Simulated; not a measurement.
**Structures of Ta3N: which is lowest?**

Plane-wave DFT with scalar-relativistic PAW potentials, cutoff 420 eV, Γ-centred meshes chosen by cell and gap, Gaussian smearing with energies taken to zero width. Every cell was relaxed (cell and atoms) in a run of its own, within the symmetry of its start. Functional: PBE.

Relaxed structures (starts from databases or built by putting these elements on another compound's sites):
A. P6_3/mmc, 8 atoms in the computed cell, a = 4.649 Å, c = 6.705 Å; sites (symmetry × multiplicity) Ta -6m2 × 2 + 3m. × 4, N -6m2 × 2; start: built
B. Pm-3m, 4 atoms in the computed cell, a = 4.196 Å; sites (symmetry × multiplicity) Ta 4/mm.m × 3, N m-3m × 1; start: built
C. P4/mmm, 4 atoms in the computed cell, a = 4.418 Å, c = 3.183 Å; sites (symmetry × multiplicity) Ta 4/mmm × 1 + mmm. × 2, N 4/mmm × 1; start: built

Problem. Rank them by energy. Could pressure change the order?

Solution.
| structure | group | E − E(lowest) (meV/atom) | V (Å³/atom) | gap on mesh (eV) |
| --- | --- | --- | --- | --- |
| B | Pm-3m | 0.0 | 18.47 | 0.00 |
| A | P6_3/mmc | 88 | 15.69 | 0.00 |
| C | P4/mmm | 498 | 15.53 | 0.00 |

B is lowest, 88 meV/atom under A. A is denser by 2.78 Å³/atom, so pressure favours it: ΔE/ΔV, with ΔE in eV and 1 eV/Å³ = 160.2 GPa, gives about 5 GPa for equal enthalpy if both cells were rigid, a rough figure since the two compress differently. Other structures may lie lower than all of these, and vibrations aren't counted.

Spin-orbit coupling is left out, which matters for the bands of heavy elements.

Time and hardware: 3 timed runs behind this (PBE cell relaxation; inputs of 4 to 8 atoms) took 18 to 65 s of wall time each, on one thread of Intel Xeon 6975P-C (Granite Rapids). Launch command: `dft run input.yaml --threads 1 --pin off --max-ram 2560MiB --backend cpu --events-out ev --progress --plain --runs-dir out`. The hosts were shared with other jobs. The program was a development build.
